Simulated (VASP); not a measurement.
# InP (F-43m) in VASP: settings compared

Aim: see how the results for InP move with the level of theory and the settings. Levels: HSE06, PBE0. Tasks: single point.

All numbers are computed with VASP 6.6.1; they aren't measurements. Logs are shortened: lines on timing, memory, paths and dates and some standing lists are left out, and cuts for length are marked.

**Experimental background.**

A printed reference work, data compilation reports, for a bulk crystal of InP at 1.6 K: band gap 1.4236 eV (direct).

The results are compared with them further down.

## (1) The cell of the first run

It takes space group F-43m (No. 216, cubic). The conventional cell has a = 5.908 Å, b = 5.908 Å, c = 5.908 Å, α = 90.00°, β = 90.00°, γ = 90.00°. Within 3.4 Å of In (site symmetry -43m) lie 4 P at 2.56 Å. Within 3.4 Å of P (site symmetry -43m) lie 4 In at 2.56 Å.

## (2) Single point, HSE06

The input, POSCAR:

```
InP
1.0
    0.0000000000      2.9538133766      2.9538133766
    2.9538133766      0.0000000000      2.9538133766
    2.9538133766      2.9538133766      0.0000000000
In P
1 1
Direct
    0.0000000000      0.0000000000      0.0000000000
    0.2500000000      0.2500000000      0.2500000000
```

The input, INCAR.step1:

```
SYSTEM = InP
  ALGO = Normal
  EDIFF = 1E-5
  ENCUT = 520
  GGA = PE
  ISIF = 2
  ISMEAR = 0
  LASPH = .True.
  LREAL = .False.
  LWAVE = .True.
  NBANDS = 16
  NELM = 80
  PREC = Accurate
  SIGMA = 0.01
```

The input, INCAR.step2:

```
SYSTEM = InP
  ALGO = Normal
  EDIFF = 1E-7
  ENCUT = 520
  GGA = PE
  HFSCREEN = 0.2079
  ISIF = 2
  ISMEAR = 0
  ISTART = 1
  LASPH = .True.
  LCHARG = .True.
  LELF = .True.
  LHFCALC = .True.
  LREAL = .False.
  LVHAR = .True.
  LWAVE = .False.
  NBANDS = 16
  NELM = 80
  PREC = Accurate
  PRECFOCK = Normal
  SIGMA = 0.01
```

The input, KPOINTS:

```
k-points
0
Gamma
  6 6 6
  0 0 0
```

Potentials or basis: VASP PAW PBE potentials, release 64 (In_d, P).

On the command line:

```console
cat potpaw_PBE.64/In_d/POTCAR potpaw_PBE.64/P/POTCAR > POTCAR
cp INCAR.step1 INCAR
mpirun -np 1 vasp_std > vasp.out
cp INCAR.step2 INCAR
mpirun -np 1 vasp_std > vasp.out
```

OUTCAR:

```text
SYSTEM = InP
   EDIFF = 1E-7
   ENCUT = 520
   GGA = PE
   HFSCREEN = 0.2079
   ISIF = 2
   ISMEAR = 0
   ISTART = 1
   LASPH = .True.
   LHFCALC = .True.
   LREAL = .False.
   NELM = 80
   PREC = Accurate
   PRECFOCK = Normal

 ion  position               nearest neighbor table
   1  0.000  0.000  0.000-   2 2.56   2 2.56   2 2.56   2 2.56
   2  0.250  0.250  0.250-   1 2.56   1 2.56   1 2.56   1 2.56

  LATTYP: Found a face centered cubic cell.
 ALAT       =     5.9076267532

  Lattice vectors:

 A1 = (   0.0000000000,   2.9538133766,   2.9538133766)
 A2 = (   2.9538133766,   0.0000000000,   2.9538133766)
 A3 = (   2.9538133766,   2.9538133766,   0.0000000000)

Analysis of symmetry for initial positions (statically):
=====================================================================
 Subroutine PRICEL returns:
 Original cell was already a primitive cell.

 Routine SETGRP: Setting up the symmetry group for a
 face centered cubic supercell.

 Subroutine GETGRP returns: Found 24 space group operations
 (whereof 24 operations were pure point group operations)
 out of a pool of 48 trial point group operations.

The static configuration has the point symmetry T_d .

Analysis of symmetry for dynamics (positions and initial velocities):
=====================================================================
 Subroutine PRICEL returns:
 Original cell was already a primitive cell.

 Routine SETGRP: Setting up the symmetry group for a
 face centered cubic supercell.

 Subroutine GETGRP returns: Found 24 space group operations
 (whereof 24 operations were pure point group operations)
 out of a pool of 48 trial point group operations.

The dynamic configuration has the point symmetry T_d .

 Subroutine INISYM returns: Found 24 space group operations
 (whereof 24 operations are pure point group operations),
 and found     1 'primitive' translations

----------------------------------------------------------------------------------------

                                     Primitive cell

  volume of cell :      51.5441

  direct lattice vectors                    reciprocal lattice vectors
     0.000000000  2.953813377  2.953813377    -0.169272712  0.169272712  0.169272712
     2.953813377  0.000000000  2.953813377     0.169272712 -0.169272712  0.169272712
     2.953813377  2.953813377  0.000000000     0.169272712  0.169272712 -0.169272712

  length of vectors
     4.177322938  4.177322938  4.177322938     0.293188937  0.293188937  0.293188937

  position of ions in fractional coordinates (direct lattice)
     0.000000000  0.000000000  0.000000000
     0.250000000  0.250000000  0.250000000

  ion indices of the primitive-cell ions
   primitive index   ion index
                 1           1
                 2           2

----------------------------------------------------------------------------------------

 KPOINTS: k-points

Automatic generation of k-mesh.
 Grid dimensions read from file:
 generate k-points for:    6    6    6

 Generating k-lattice:

  Cartesian coordinates                     Fractional coordinates (reciprocal lattice)
    -0.028212119  0.028212119  0.028212119     0.166666667  0.000000000  0.000000000
     0.028212119 -0.028212119  0.028212119     0.000000000  0.166666667  0.000000000
     0.028212119  0.028212119 -0.028212119     0.000000000  0.000000000  0.166666667

  Length of vectors
     0.048864823  0.048864823  0.048864823

  Shift w.r.t. Gamma in fractional coordinates (k-lattice)
     0.000000000  0.000000000  0.000000000

 Subroutine IBZKPT returns following result:
 ===========================================

 Found     16 irreducible k-points:

 Following reciprocal coordinates:
            Coordinates               Weight
  0.000000  0.000000  0.000000      1.000000
  0.166667  0.000000  0.000000      8.000000
  0.333333  0.000000  0.000000      8.000000
  0.500000  0.000000  0.000000      4.000000
  0.166667  0.166667  0.000000      6.000000
  0.333333  0.166667  0.000000     24.000000
[... 8 lines left out ...]
 -0.333333  0.333333  0.166667     24.000000
 -0.333333  0.500000  0.166667     12.000000
   k-points           NKPTS =     16   k-points in BZ     NKDIM =    216   number of bands    NBANDS=     16
   number of dos      NEDOS =    301   number of ions     NIONS =      2
   total plane-waves  NPLWV =  32768
   dimension x,y,z NGX =    32 NGY =   32 NGZ =   32
   dimension x,y,z NGXF=    64 NGYF=   64 NGZF=   64
   ions per type =               1   1
   NGX,Y,Z   is equivalent  to a cutoff of  12.74, 12.74, 12.74 a.u.
   NGXF,Y,Z  is equivalent  to a cutoff of  25.47, 25.47, 25.47 a.u.
 SYSTEM =  InP
   PREC   = accura    normal or accurate (medium, high low for compatibility)
   ISTART =      1    job   : 0-new  1-cont  2-samecut
   ICHARG =      0    charge: 1-file 2-atom 10-const
   ISPIN  =      1    spin polarized calculation?
   LNONCOLLINEAR =      F non collinear calculations
   LSORBIT =      F    spin-orbit coupling
   LASPH  =      T    aspherical Exc in radial PAW
   ENCUT  =  520.0 eV  38.22 Ry    6.18 a.u.   7.77  7.77  7.77*2*pi/ulx,y,z
   NELM   =     80;   NELMIN=  2; NELMDL=  0     # of ELM steps
   EDIFF  = 0.1E-06   stopping-criterion for ELM
   LREAL  =      F    real-space projection
   EDIFFG = 0.1E-05   stopping-criterion for IOM
   NSW    =      0    number of steps for IOM
   IBRION =     -1    ionic relax: 0-MD 1-quasi-New 2-CG
   NFREE  =      0    steps in history (QN), initial steepest desc. (CG)
   ISIF   =      2    stress and relaxation
   ISYM   =      3    0-nonsym 1-usesym 2-fastsym
   POTIM  = 0.5000    time-step for ionic-motion
   TEBEG  =    0.0;   TEEND  =   0.0 temperature during run
   PSTRESS=    0.0 pullay stress
   NELECT =      18.0000    total number of electrons
   NUPDOWN=      -1.0000    fix difference up-down
   EMIN   =  10.00;   EMAX   =-10.00  energy-range for DOS
   EFERMI =   0.00;   METHOD = LEGACY
   ISMEAR =     0;   SIGMA  =   0.01  broadening in eV -4-tet -1-fermi 0-gaus
   EFERMI_NEDOS =   21; number of points for ismear=-14 and -15
   IALGO  =     38    algorithm
   IMIX   =      1    mixing-type and parameters
     AMIX     =   0.40;   BMIX     =  1.00
     AMIX_MAG =   1.60;   BMIX_MAG =  1.00
  volume/ion in A,a.u.               =      25.77       173.92
  Fermi-wavevector in a.u.,A,eV,Ry     =   1.152849  2.178570 18.082986  1.329062
  Thomas-Fermi vector in A             =   2.289498
   LORBIT       =      0    0 simple, 1 ext, 2 COOP (PROOUT), +10 PAW based schemes
   GGA     = PE    functional components
   LHFCALC =     T    Hartree Fock is set to
   PRECFOCK=normal    Normal, Fast or Accurate (Low or Medium for compatibility)
   ENCUT4O =  -1.0   cutoff for four orbital integrals eV
   NKREDX  =     1    reduce k-point grid by
   NKREDY  =     1    reduce k-point grid by
   NKREDZ  =     1    reduce k-point grid by
   AEXX    =    0.2500 exact exchange contribution
   HFSCREEN=    0.2079 screening length (either q_TF or 0.3 A-1)
   HFSCREENC=   0.2079 screening length for correlation (either q_TF or 0.3 A-1)
   ENCUTFOCK=  -1.0 apply spherical cutoff to Coloumb kernel
   IVDW    =     0    specifies the selected vdW correction
   LEPSILON=     F    determine dielectric tensor
   LRPA    =     F    only Hartree local field effects (RPA)
 non-spin polarized calculation
 Gauss-broadening in eV      SIGMA  =   0.01
  energy-cutoff  :      520.00
  volume of cell :       51.54
 maximum number of plane-waves:      1411
  NGX = 24; NGY = 24; NGZ = 24

 number of electron      18.0000009 magnetization

 Free energy of the ion-electron system (eV)
  ---------------------------------------------------
  ext. energy  EPLUGINS =         0.00000000
  ---------------------------------------------------
  free energy    TOTEN  =        -9.98565758 eV

  energy without entropy =       -9.98565758  energy(sigma->0) =       -9.98565758

 E-fermi :   4.5965     XC(G=0):  -7.6478

 val. band max:        4.5142891301   @ k =   0.0000   0.0000   0.0000
 cond. band min:       5.8675650361   @ k =   0.0000   0.0000   0.0000
 fundamental gap:      1.3532759060
 Fermi energy:         4.5964549459

 k-point     1 :       0.0000    0.0000    0.0000
  band No.  band energies     occupation
      1     -11.3311      2.00000
      2     -11.3311      2.00000
      3     -11.3311      2.00000
      4     -11.1811      2.00000
      5     -11.1811      2.00000
      6      -8.0577      2.00000
[... 8 lines left out ...]
     15      14.9678      0.00000
     16      14.9678      0.00000

 k-point     2 :       0.1667    0.0000    0.0000
  band No.  band energies     occupation
      1     -11.3584      2.00000
      2     -11.3194      2.00000
      3     -11.3194      2.00000
      4     -11.1808      2.00000
      5     -11.1808      2.00000
      6      -7.7299      2.00000
[... 8 lines left out ...]
     15      14.0692      0.00000
     16      14.8927      0.00000

 k-point     3 :       0.3333    0.0000    0.0000
  band No.  band energies     occupation
      1     -11.4104      2.00000
      2     -11.3005      2.00000
      3     -11.3005      2.00000
      4     -11.1754      2.00000
      5     -11.1754      2.00000
      6      -6.8856      2.00000
[... 8 lines left out ...]
     15      14.5989      0.00000
     16      14.5989      0.00000

 k-point     4 :       0.5000    0.0000    0.0000
  band No.  band energies     occupation
      1     -11.4351      2.00000
      2     -11.2937      2.00000
      3     -11.2937      2.00000
      4     -11.1698      2.00000
      5     -11.1698      2.00000
      6      -6.2663      2.00000
[... 8 lines left out ...]
     15      16.2821      0.00000
     16      16.2821      0.00000
[... 172 lines left out ...]
 k-point    14 :       0.5000    0.3333    0.1667
  band No.  band energies     occupation
      1     -11.4496      2.00000
      2     -11.2791      2.00000
      3     -11.2627      2.00000
      4     -11.1989      2.00000
      5     -11.1651      2.00000
      6      -6.2278      2.00000
[... 8 lines left out ...]
     15      16.6835      0.00000
     16      17.4280      0.00000

 k-point    15 :      -0.3333    0.3333    0.1667
  band No.  band energies     occupation
      1     -11.4586      2.00000
      2     -11.2791      2.00000
      3     -11.2526      2.00000
      4     -11.1940      2.00000
      5     -11.1695      2.00000
      6      -5.7377      2.00000
[... 8 lines left out ...]
     15      16.6480      0.00000
     16      17.2489      0.00000

 k-point    16 :      -0.3333    0.5000    0.1667
  band No.  band energies     occupation
      1     -11.4770      2.00000
      2     -11.2625      2.00000
      3     -11.2396      2.00000
      4     -11.2077      2.00000
      5     -11.1619      2.00000
      6      -5.5275      2.00000
[... 8 lines left out ...]
     15      16.9463      0.00000
     16      17.6265      0.00000

------------------------ aborting loop because EDIFF is reached ----------------------------------------

  FORCE on cell =-STRESS in cart. coord.  units (eV):
  Direction    XX          YY          ZZ          XY          YZ          ZX
  --------------------------------------------------------------------------------------
  -------------------------------------------------------------------------------------
  Total       -0.0990113     -0.0990113     -0.0990113     -0.0000000      0.0000000     -0.0000000
  in kB       -3.0776279     -3.0776279     -3.0776279     -0.0000000      0.0000000     -0.0000000
  external PRESSURE =      -3.0776279 kB  Pullay stress =       0.0000000 kB

 VOLUME and BASIS-vectors are now :
 -----------------------------------------------------------------------------
  energy-cutoff  :      520.00
  volume of cell :       51.54
      direct lattice vectors                 reciprocal lattice vectors
     0.000000000  2.953813377  2.953813377    -0.169272712  0.169272712  0.169272712
     2.953813377  0.000000000  2.953813377     0.169272712 -0.169272712  0.169272712
     2.953813377  2.953813377  0.000000000     0.169272712  0.169272712 -0.169272712

 POSITION                                       TOTAL-FORCE (eV/Angst)
 -----------------------------------------------------------------------------------
      0.00000      0.00000      0.00000        -0.000000     -0.000000     -0.000000
      1.47691      1.47691      1.47691         0.000000      0.000000      0.000000
 -----------------------------------------------------------------------------------
    total drift:                                0.000008      0.000010      0.000006

  FREE ENERGIE OF THE ION-ELECTRON SYSTEM (eV)
  ---------------------------------------------------
  free  energy   TOTEN  =        -9.9856575776 eV

  energy  without entropy=       -9.9856575776  energy(sigma->0) =       -9.98565758
```

Run time: 40 min. Hardware: 1 thread of AMD EPYC 9R14 (Zen 4), shared host; peak memory 0.27 GiB.

What came out:

```yaml
Free_energy: -9.9857 eV
Pressure: -0.3 GPa
Band_gap_on_the_k_mesh: 1.35 eV
```

Caveat: the PAW data sets were made with another functional, which shifts forces and pressure a little; spin-orbit coupling is left out, which moves the levels of the heavy elements.

## (3) Single point, PBE0

POSCAR is that of step 2.

The input, INCAR.step1:

```
SYSTEM = InP
ALGO = Normal
EDIFF = 1E-5
ENCUT = 520
GGA = PE
ISIF = 2
ISMEAR = 0
LASPH = .TRUE.
LCHARG = .FALSE.
LREAL = .FALSE.
LWAVE = .TRUE.
NBANDS = 16
NELM = 80
PREC = Accurate
SIGMA = 0.01
```

The input, INCAR.step2:

```
SYSTEM = InP
AEXX = 0.25
ALGO = Normal
EDIFF = 1E-6
ENCUT = 520
GGA = PE
ISIF = 2
ISMEAR = 0
ISTART = 1
LASPH = .TRUE.
LCHARG = .FALSE.
LHFCALC = .TRUE.
LREAL = .FALSE.
LWAVE = .FALSE.
NBANDS = 16
NELM = 80
PREC = Accurate
PRECFOCK = Normal
SIGMA = 0.01
```

The input, KPOINTS:

```
k-points
0
G
  6 6 6
  0 0 0
```

Potentials or basis: VASP PAW PBE potentials, release 64 (In_d, P).

On the command line:

```console
cat potpaw_PBE.64/In_d/POTCAR potpaw_PBE.64/P/POTCAR > POTCAR
cp INCAR.step1 INCAR
mpirun -np 1 vasp_std > vasp.out
cp INCAR.step2 INCAR
mpirun -np 1 vasp_std > vasp.out
```

Wall time 28 min (1 thread of AMD EPYC 9R14 (Zen 4), shared host); peak memory 0.17 GiB.

It converged, with:

| Quantity | Value |
| --- | --- |
| Free energy | -10.8923 eV |
| Pressure | -0.6 GPa |
| Band gap on the k mesh | 1.99 eV |

Levels at points of the mesh, in eV from the valence-band top:
| k point | band 7 | band 8 | band 9 | band 10 | band 11 | band 12 |
| --- | --- | --- | --- | --- | --- | --- |
| (0.00, 0.00, 0.00) | 0.00 | 0.00 | 0.00 | 1.99 | 5.61 | 5.61 |
| (0.50, 0.00, 0.00) | -6.21 | -1.04 | -1.04 | 2.85 | 6.35 | 6.35 |
| (0.50, 0.50, 0.00) | -6.22 | -2.50 | -2.50 | 3.06 | 3.67 | 10.98 |

Caveat: the PAW data sets were made with another functional, which shifts forces and pressure a little; spin-orbit coupling is left out, which moves the levels of the heavy elements.

## (4) Comparison with measurements

Step 2. Measured gap of InP: 1.4236 eV (direct; 1.6 K; a printed reference work, data compilation). This calculation gives 1.35 eV (-0.07 eV). Spin-orbit coupling on In is left out. The value is that of HSE06, without temperature or zero-point motion.

Step 3. A measured gap of InP is 1.4236 eV (direct; 1.6 K; a printed reference work, data compilation); the calculated 1.99 eV misses it by +0.56 eV. Spin-orbit coupling on In is left out. The value is that of PBE0, without temperature or zero-point motion.
